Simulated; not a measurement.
All numbers below come from DFT PBE, scalar-relativistic, plane waves, PAW. All cells share a 420 eV cutoff and Γ-centred k meshes spaced at most about 0.3 Å⁻¹ (2π included). No spin polarisation in the final relaxations.

Temperature and zero-point effects are left out. All come from trial cells, and lower structures may exist.

Question: Order these relaxed structures of Y3ScO6 by energy, lowest first, with the energy over the lowest of them.
A.

```
Y Sc O
1.0
     1.81710    1.04910   12.11293
    -1.81710    1.04910   12.11293
     0.00000   -2.09821   12.11293
Y Sc O
3 1 6
Direct
  0.40966 0.40966 0.40966
  0.66101 0.66101 0.66101
  0.82583 0.82583 0.82583
  0.24816 0.24816 0.24816
  0.30751 0.30751 0.30751
  0.47200 0.47200 0.47200
  0.58972 0.58972 0.58972
  0.75703 0.75703 0.75703
  0.03121 0.03121 0.03121
  0.19413 0.19413 0.19413
```

B.

```
Y Sc O
1.0
     3.61067    0.00000    0.00000
    -1.80534    3.12694    0.00000
     0.00000    0.00000   11.64246
Y Sc O
3 1 6
Direct
  0.66667 0.33333 0.87148
  0.33333 0.66667 0.12834
  0.33333 0.66667 0.61159
  0.66667 0.33333 0.36886
  0.66667 0.33333 0.18879
  0.66667 0.33333 0.67300
  0.33333 0.66667 0.33288
  0.33333 0.66667 0.82310
  0.00000 0.00000 0.00836
  0.00000 0.00000 0.49358
```

Answer: A (0 meV/atom), B (29 meV/atom). Forms: A R3m; B P3m1. Counting O atoms around Sc and Y (those within 1.25 times the shortest such distance or 1.15 times the sum of covalent radii, 1.27 where that leaves under three; a plus sign parts nearer from farther groups; a slash parts the counts of unlike sites): A has Y 3+4/4+3, Sc 5; B has Y 3+4/4+3/7, Sc 4+3.

Cells relaxed within their symmetry can be saddle points. The R3m cell of Y3ScO6 came from shaking the P3m1 one. Some types were kept out of the candidates beforehand, so the set may lack a known form.

Of two of the runs behind this (PBE cell relaxation; inputs of 10 atoms), the shorter took 15 s of wall time and the longer 21 s, on 4 threads of Arm Neoverse V1. Launch command: `dft run input.yaml --threads 4 --pin off --max-ram 8192MiB --backend cpu --events-out ev --progress --plain --runs-dir out`. The hosts were shared with other jobs. The program was a development build.
